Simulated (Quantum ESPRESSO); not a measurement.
Crystal: TiCl2.

```
Ti Cl
1.0
     1.96148    1.13246    5.93029
    -1.96148    1.13246    5.93029
     0.00000   -2.26492    5.93029
Ti Cl
1 2
Cartesian
  0.0000 0.0000 0.0000
  0.0000 0.0000 4.4833
  0.0000 0.0000 13.3076
```

The cell was built by a generator and needn't be a form met in nature.

Alike in all runs: program Quantum ESPRESSO 7.5; functional PBE; potentials or basis GBRV 1.5 PBE; cutoff 612 eV; density cutoff 4898 eV; k mesh 6 × 6 × 6; occupations gaussian, width 0.05 eV; hubbard terms Ti d U = 4 eV.

**Question.** Only the start or the spin constraint differs. Which run ends lowest in energy?
A. no spin polarisation; state nm; occupations atomic
B. collinear spin, ferromagnetic start of up to 2 μB; state fm; occupations atomic
C. collinear spin, zero start; state nm spin; fixed moment 0; occupations atomic

**Answer.** B.

| start | free energy over the lowest (meV/atom) | net moment (μB) | site or absolute moments (μB) | gap |
| --- | --- | --- | --- | --- |
| collinear spin, ferromagnetic start of up to 2 μB; state fm; occupations atomic | 0.0 | 2.00 | Ti +1.67; Cl -0.00 | 3.34 eV |
| collinear spin, zero start; state nm spin; fixed moment 0; occupations atomic | 826.8 | 0.00 | - | - |
| no spin polarisation; state nm; occupations atomic | 826.8 | - | - | none (metal or under the smearing width) |

Allowing spin polarisation gains 827 meV/atom. Runs with fixed or held moments lie higher by the price of the constraint. A still lower state may exist.

Caveats: U without spin polarisation on a metal has little footing (some runs); the total moment is fixed, so each spin has its own Fermi level (some runs).

Cost: 3 timed runs behind this (PBE+U single point; inputs of 3 atoms) took 46 s to 1.7 min of wall time each, on 2 MPI ranks of Arm Neoverse V2. Launch command of the longest: `OMP_NUM_THREADS=1 mpirun -n 2 pw.x -nk 2 -in pw.in > pw.out`. The hosts were shared, so the times are rough.
